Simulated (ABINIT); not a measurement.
**TiAs: single point with PBE**

The system is TiAs.

```
Ti As
1.0
     3.58633    0.00000    0.00000
     0.00000    3.58633    0.00000
     0.00000    0.00000    2.80932
Ti As
1 1
Cartesian
  0.0243 0.0112 0.0052
  1.7484 1.8002 0.0238
```

The cell was built by a generator and needn't be a form met in nature.

The cell isn't the ideal one: atoms moved at random, drawn with an rms of 0.05 Å.

```yaml
Program: ABINIT 10.8.3 (patched build)
Task: single point
Functional: PBE
Potentials_or_basis: JTH PAW PBE v2.0
Cutoff: 408 eV
k_mesh: 8 × 8 × 9
Occupations: fermi-dirac, width 0.05 eV
Spin: no spin polarisation
```

```json
{
 "Pressure": "5.5 GPa",
 "Largest force": "0.683 eV/Å",
 "Band gap on the k mesh": "none (metal or under the smearing width)",
 "Valence electrons inside the program's atomic spheres": "Ti 10.22; As 12.74"
}
```

Forces in eV/Å, atoms in the order of the input:
```
Ti  -0.681 -0.040 -0.033
As   0.681  0.040  0.033
```

Stress tensor (GPa, compression positive):
```
4.75 0.06 0.09
0.06 5.11 0.01
0.09 0.01 6.58
```

Levels at points of the mesh, in eV from the Fermi level:
| k point | band 10 | band 11 | band 12 | band 13 | band 14 | band 15 | band 16 | band 17 |
| --- | --- | --- | --- | --- | --- | --- | --- | --- |
| (0.00, 0.00, 0.00) | -13.36 | -1.89 | -1.63 | -1.42 | -1.20 | 0.30 | 2.11 | 2.11 |
| (0.50, 0.00, 0.00) | -12.18 | -6.51 | -3.41 | -1.29 | 1.21 | 1.33 | 2.16 | 4.25 |
| (0.00, 0.50, 0.00) | -12.18 | -6.51 | -3.39 | -1.29 | 1.20 | 1.31 | 2.17 | 4.10 |
| (0.50, 0.50, 0.00) | -12.00 | -4.72 | -4.72 | -1.44 | 1.58 | 1.78 | 1.79 | 1.95 |

Wall time 90 s on 1 thread of Arm Neoverse V2, with other jobs on the host, peak memory 0.19 GiB.
